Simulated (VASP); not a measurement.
## Vibrations of BaTiO3 at several levels of theory

Aim: the vibrations of BaTiO3 at the zone centre, at several levels of theory. The starting structure is a measured crystal structure from the Crystallography Open Database.

Main program and level: VASP 6.6.1; Kohn-Sham DFT with plane waves and PAW; LDA+U (Ti d 4 eV), PBEsol+U (Ti d 4 eV), PBE+U (Ti d 4 eV), PBEsol + D3(BJ)+U (Ti d 4 eV) and r2SCAN+U (Ti d 4 eV).

### 1. Starting point

The structure is tetragonal, space group P4mm (No. 99). The conventional cell has a = 3.990 Å, b = 3.990 Å, c = 4.023 Å, α = 90.00°, β = 90.00°, γ = 90.00°. Nearest to Ba lie 12 O at 2.80 to 2.87 Å. Ti has 6 O at 1.84 to 2.18 Å nearest. O has 2 Ti at 2.00 Å and 4 Ba at 2.80 to 2.87 Å nearest. O has 2 Ti at 1.84 to 2.18 Å and 4 Ba at 2.82 Å nearest. Farther neighbours and most contacts between anions are not listed.

### 2. Modes with LDA+U (Ti d 4 eV)

LDA, the lowest rung, knows the local density alone. The U is chosen by hand, not computed for this crystal, and pushes the named shell towards whole occupations. The cell comes from a relaxation at this level, not shown (62.85 Å³).

File INCAR:

```
SYSTEM = BaTiO3
PREC = Accurate
ENCUT = 520
EDIFF = 1E-08
NELM = 100
ISMEAR = 0
SIGMA = 0.03
LREAL = .FALSE.
ALGO = Normal
GGA = CA
NBANDS = 29
ISPIN = 2
MAGMOM = 0 1 0 0 0
LDAU = .TRUE.
LDAUTYPE = 2
LDAUL = -1 2 -1
LDAUU = 0 4 0
LDAUJ = 0 0 0
LDAUPRINT = 1
LASPH = .TRUE.
LMAXMIX = 4
LORBIT = 11
LWAVE = .FALSE.
LCHARG = .FALSE.
KPAR = 8
IBRION = 6
NFREE = 2
POTIM = 0.015
NSW = 1
ISIF = 2
```

File POSCAR:

```
BaTiO3
1.0
    3.9759020054      0.0000000000      0.0000000000
    0.0000000000      3.9759020054      0.0000000000
    0.0000000000      0.0000000000      3.9758629901
Ba Ti O
1 1 3
Direct
    0.0000000000      0.0000000000      0.9954144742
    0.5000000000      0.5000000000      0.4953851947
    0.0000000000      0.5000000000      0.4953958683
    0.5000000000      0.0000000000      0.4953958683
    0.5000000000      0.5000000000      0.9954085943
```

File KPOINTS:

```
Automatic mesh
0
Gamma
6 6 6
0 0 0
```

PAW data sets: Ba_sv, Ti_sv and O (LDA family, release 64).

Run with:

```bash
$ mpirun -np 8 vasp_std
```

Output:

```text
[banner, memory and clock lines left out]
running    8 mpi-ranks, on    1 nodes
 distrk:  each k-point on    1 cores,    8 groups
 distr:  one band on    1 cores,    1 groups

 POSCAR found type information on POSCAR BaTiO
 POSCAR found :  3 types and       5 ions
|                                                                             |
|           W    W    AA    RRRRR   N    N  II  N    N   GGGG   !!!           |
|           W    W   A  A   R    R  NN   N  II  NN   N  G    G  !!!           |
|           W    W  A    A  R    R  N N  N  II  N N  N  G       !!!           |
|           W WW W  AAAAAA  RRRRR   N  N N  II  N  N N  G  GGG   !            |
|           WW  WW  A    A  R   R   N   NN  II  N   NN  G    G                |
|           W    W  A    A  R    R  N    N  II  N    N   GGGG   !!!           |
|                                                                             |
|     For optimal performance we recommend to set                             |
|       NCORE = 2 up to number-of-cores-per-socket                            |
|     NCORE specifies how many cores store one orbital (NPAR=cpu/NCORE).      |
|     This setting can greatly improve the performance of VASP for DFT.       |
|     The default, NCORE=1 might be grossly inefficient on modern             |
|     multi-core architectures or massively parallel machines. Do your        |
|     Unfortunately you need to use the default for GW and RPA                |
|     calculations (for HF NCORE is supported but not extensively tested      |
|     yet).                                                                   |
|                                                                             |

 LDA part: xc-table for (Slater(with rela. corr.)+CA(PZ))
 , standard interpolation
 POSCAR, INCAR and KPOINTS ok, starting setup
 FFT: planning ... GRIDC
 FFT: planning ... GRID_SOFT
 FFT: planning ... GRID
 WAVECAR not read
 entering main loop
       N       E                     dE             d eps       ncg     rms          rms(c)
DAV:   1     0.425893561418E+03    0.42589E+03   -0.20332E+04  4640   0.148E+03
DAV:   2    -0.959129457742E+01   -0.43548E+03   -0.41475E+03  5294   0.420E+02
DAV:   3    -0.509871960169E+02   -0.41396E+02   -0.40996E+02  6659   0.127E+02
DAV:   4    -0.528324772447E+02   -0.18453E+01   -0.18409E+01  6778   0.229E+01
DAV:   5    -0.528835936907E+02   -0.51116E-01   -0.51110E-01  6277   0.304E+00    0.239E+01
DAV:   6    -0.415360286197E+02    0.11348E+02   -0.50350E+01  6247   0.651E+01    0.943E+00
DAV:   7    -0.414939684607E+02    0.42060E-01   -0.59675E+00  5640   0.153E+01    0.569E+00
DAV:   8    -0.414667547266E+02    0.27214E-01   -0.13266E+00  5668   0.984E+00    0.250E+00
DAV:   9    -0.414081783393E+02    0.58576E-01   -0.23794E-01  5383   0.488E+00    0.101E+00
DAV:  10    -0.414146962147E+02   -0.65179E-02   -0.62661E-02  5617   0.159E+00    0.782E-01
DAV:  11    -0.414070388463E+02    0.76574E-02   -0.23265E-02  5484   0.145E+00    0.996E-02
DAV:  12    -0.414070573276E+02   -0.18481E-04   -0.14245E-03  5450   0.233E-01    0.518E-02
DAV:  13    -0.414070384795E+02    0.18848E-04   -0.99981E-05  5939   0.818E-02    0.299E-02
DAV:  14    -0.414070487839E+02   -0.10304E-04   -0.24054E-05  6376   0.348E-02    0.141E-02
DAV:  15    -0.414070482615E+02    0.52246E-06   -0.91830E-06  5812   0.260E-02    0.325E-03
DAV:  16    -0.414070481191E+02    0.14237E-06   -0.62772E-07  5625   0.719E-03    0.189E-03
DAV:  17    -0.414070480999E+02    0.19136E-07   -0.85780E-08  6040   0.196E-03    0.501E-04
DAV:  18    -0.414070480981E+02    0.18877E-08   -0.49202E-09  3105   0.555E-04
   1 F= -.41407048E+02 E0= -.41407048E+02  d E =-.247194E-42  mag=     0.0000
[... from here on, the cycles between the ionic steps are left out ...]
   2 F= -.41406279E+02 E0= -.41406279E+02  d E =-.175762E-42  mag=     0.0000
   3 F= -.41406279E+02 E0= -.41406279E+02  d E =-.176421E-42  mag=     0.0000
   4 F= -.41406269E+02 E0= -.41406269E+02  d E =-.161388E-42  mag=     0.0000
   5 F= -.41406288E+02 E0= -.41406288E+02  d E =-.163337E-42  mag=    -0.0000
   6 F= -.41406397E+02 E0= -.41406397E+02  d E =-.218999E-42  mag=    -0.0000
   7 F= -.41406397E+02 E0= -.41406397E+02  d E =-.220683E-42  mag=     0.0000
   8 F= -.41406401E+02 E0= -.41406401E+02  d E =-.232320E-42  mag=     0.0000
   9 F= -.41406388E+02 E0= -.41406388E+02  d E =-.233161E-42  mag=    -0.0000
  10 F= -.41405892E+02 E0= -.41405892E+02  d E =-.241954E-42  mag=     0.0000
  11 F= -.41405892E+02 E0= -.41405892E+02  d E =-.239467E-42  mag=     0.0000
  12 F= -.41406434E+02 E0= -.41406434E+02  d E =-.214956E-42  mag=    -0.0000
  13 F= -.41406434E+02 E0= -.41406434E+02  d E =-.213057E-42  mag=     0.0000
  14 F= -.41406433E+02 E0= -.41406433E+02  d E =-.221031E-42  mag=    -0.0000
  15 F= -.41406430E+02 E0= -.41406430E+02  d E =-.218300E-42  mag=     0.0000
  16 F= -.41406434E+02 E0= -.41406434E+02  d E =-.229639E-42  mag=    -0.0000
  17 F= -.41406434E+02 E0= -.41406434E+02  d E =-.229286E-42  mag=    -0.0000
  18 F= -.41405880E+02 E0= -.41405880E+02  d E =-.259263E-42  mag=    -0.0000
 Finite differences progress:
  Degree of freedom:   9/  9
  Displacement:        1/  2
  Total:              17/ 18
 bond charge predicted
       N       E                     dE             d eps       ncg     rms          rms(c)
DAV:   1    -0.414031239679E+02    0.27565E-02   -0.50599E+00  4768   0.104E+01    0.256E-01
DAV:   2    -0.414067461245E+02   -0.36222E-02   -0.58637E-02  5528   0.124E+00    0.156E-01
DAV:   3    -0.414059309794E+02    0.81515E-03   -0.34502E-03  5698   0.351E-01    0.631E-02
DAV:   4    -0.414059049772E+02    0.26002E-04   -0.61287E-04  5102   0.173E-01    0.312E-02
DAV:   5    -0.414059013920E+02    0.35851E-05   -0.43417E-05  5509   0.573E-02    0.190E-02
DAV:   6    -0.414058992332E+02    0.21589E-05   -0.49596E-06  7059   0.210E-02    0.905E-03
DAV:   7    -0.414058986207E+02    0.61241E-06   -0.17728E-06  5842   0.117E-02    0.155E-03
DAV:   8    -0.414058986325E+02   -0.11772E-07   -0.48890E-07  5374   0.501E-03    0.831E-04
DAV:   9    -0.414058986279E+02    0.46198E-08   -0.35933E-08  5166   0.154E-03
  19 F= -.41405899E+02 E0= -.41405899E+02  d E =-.256957E-42  mag=    -0.0000
 Finite differences progress:
  Degree of freedom:   9/  9
  Displacement:        2/  2
  Total:              18/ 18
```

Wall time 6.4 min (8 MPI ranks of AMD EPYC 7R43, shared host); peak memory 3.9 GiB; 51 min of CPU time.

Lines that name or quote the potential files are left out of all logs, and their timing lines are given in words.

(Continued in part 2 of 3.)

[Lines on the potential files, build, host, timing and source positions are cut from VASP's logs without a mark.]

[Logs are printed without paths, hosts, clocks, repeated set-up lines and the standing remarks that a program may print on its own settings, such as how far it seeks lower states.]

[Hosts, paths, dates, database ids (printed as entryN), source tags and the programs' standing remarks are cut or masked in the printed files.]
